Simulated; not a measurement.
input.yaml

```yaml
crystal:
  lattice:
    - [3.2967210868, 0.0, 0.0]
    - [0.0, 3.2967210868, 0.0]
    - [0.0, 0.0, 3.2967210868]
  atoms:
    - { symbol: Pb, position: [0.0, 0.0, 0.0] }
hamiltonian:
  xc: rpbe
  pseudopotentials:
    kind: paw
    paw:
      Pb: "pseudopotentials/Pb.paw"
basis:
  ecutwfc: 420
  fft_grid_basis: typed
kpoints:
  mp_grid: { grid: [16, 16, 16], shift: [0, 0, 0] }
magnetization:
  spin_polarized: false
scf:
  occupations: { method: fermi_dirac, width: 0.1 }
```

Terminal output

```
Engine: dft, aarch64-unknown-linux-gnu
Pseudopotentials: kind: paw
Pseudopotential: Pb, paw, valence charge 14, recommended cutoff 420 eV (normal) 
Functional definition: RPBE
  parameter kappa = 0.804
  parameter beta = 0.06672455060314922
  exchange = rpbe_x(kappa = kappa, mu = beta*pi^2/3)
  correlation = pbe_c(beta = beta)
Crystal: 1 atoms, lattice volume = 35.830 Å³
Basis set: ecut = 420 eV, 739 PW (Γ)
Bands: 11, of which v1, the nominal top of the filled ones, is band 7 counted from 1 (6 counted from 0)
Symmetry: 48 space group operations
Space group: Pm-3m (ITA 221), of the structure as read, at distance tolerance 3.3e-5 Å
k-points: 165 of 4096
Non-local potential: Pb, projectors of the file, l = 0: 2, l = 1: 2, l = 2: 2, l = 3: 2
PAW form: soft (Blöchl's): semilocal exchange-correlation on the pseudo side does not see the compensation charge
PAW frozen core: Pb, regenerated for the run's functional, and the local potential with it (the file was generated under x = pbe(κ = 0.804, μ = 0.2195149727645171), c = pbe(β = 0.06672455060314922))
PAW one-centre angular grid: Pb, 590 points (default); XC on 64 Gauss nodes
Initial density: superposition of atomic densities (neutral atoms: chi_scale 0, normalization atom), corrected by the library's trained network
Initial wavefunctions: pseudopotential atomic-orbital guess
Functional: x = rpbe, c = pbe(β = 0.06672455060314922)
SCF iter   1: F=—  HF=-11921.486101 eV  |F-HF|=—  |Δ(HF+E_count)|=         —  Δρ=2.08e-3  dr2=1.07e-3  ethr=1.77e-3  ⟨swp⟩=5.5  Hψ=11670  notcnv=0
SCF iter   2: F=—  HF=-11921.485273 eV  |F-HF|=—  |Δ(HF+E_count)|=   8.27e-4  Δρ=7.59e-4  dr2=1.55e-4  ethr=7.67e-6  ⟨swp⟩=2.0  Hψ=4129  notcnv=0
SCF iter   3: F=—  HF=-11921.485258 eV  |F-HF|=—  |Δ(HF+E_count)|=   1.57e-5  Δρ=8.91e-5  dr2=2.11e-6  ethr=1.11e-6  ⟨swp⟩=2.0  Hψ=2953  notcnv=0
SCF iter   4: F=—  HF=-11921.485266 eV  |F-HF|=—  |Δ(HF+E_count)|=   8.54e-6  Δρ=4.07e-5  dr2=4.11e-7  ethr=1.51e-8  ⟨swp⟩=2.0  Hψ=3015  notcnv=0
iter 5 did not close the SCF: its close was put off for the readings that it lacked (scf_convergence_deferred on its scf_iter line)
SCF iter   5: F=-11921.485266 eV  HF=-11921.485266 eV  |F-HF|=1.20e-8  |Δ(HF+E_count)|=   1.67e-7  Δρ=4.01e-6  dr2=5.54e-9  ethr=2.93e-9  ⟨swp⟩=2.0  Hψ=2912  notcnv=0
SCF iter   6: F=-11921.485266 eV  HF=-11921.485266 eV  |F-HF|=5.53e-10  |Δ(HF+E_count)|=   1.62e-8  Δρ=1.73e-6  dr2=9.28e-10  ethr=3.96e-11  ⟨swp⟩=1.0  Hψ=5463  notcnv=0
SCF 1 converged in 6 iterations: F = -11921.485266 eV  dr2 = 9.28e-10
SCF converged after 6 iterations
Free energy (F): -11921.485266 eV
Harris-Foulkes:  -11921.485266 eV  (|F-HF|=5.53e-10)
Internal energy: -11921.461425 eV  (E = F + TS)
E sigma→0 (E₀):  -11921.473346 eV
Entropy (-TS):   -0.023842 eV (-23.842 meV/atom)
Fermi energy:    8.570807 eV
--- Per-component energies (eV) ---
  E_band       = -67.723892
  E_kinetic    = 288.286569
  E_local      = -1167.536700  (includes V_loc(G=0)·N_el)
  E_nonlocal   = 349.464034
  E_hartree    = 464.702837
  E_xc         = -220.158500
  E_vxc        = -130.986958  (∫ρ·V_xc dr)
  E_paw        = -10421.789338  (= ΣΔE_a)
  E_vpaw       = -336.355299  (= ΣTr[D̂ρ^β])
  E_aug_tail   = 0.000051  (compensation charges beyond the density's cutoff)
  E_ewald      = -1214.508453
  E_core_change = 0.078076  (= ΣΔE_core)
  E_smearing   = -0.023842  (= −TS)
  E_closure    = 0.000000  (closes the sum)
  Σ components = -11921.485266   (vs F -11921.485266, Δ=0.00e0)
```

Timing: the run behind this took 1.6 s of wall time on 2 threads of Arm Neoverse V1. The host was shared, and the program was a development build.
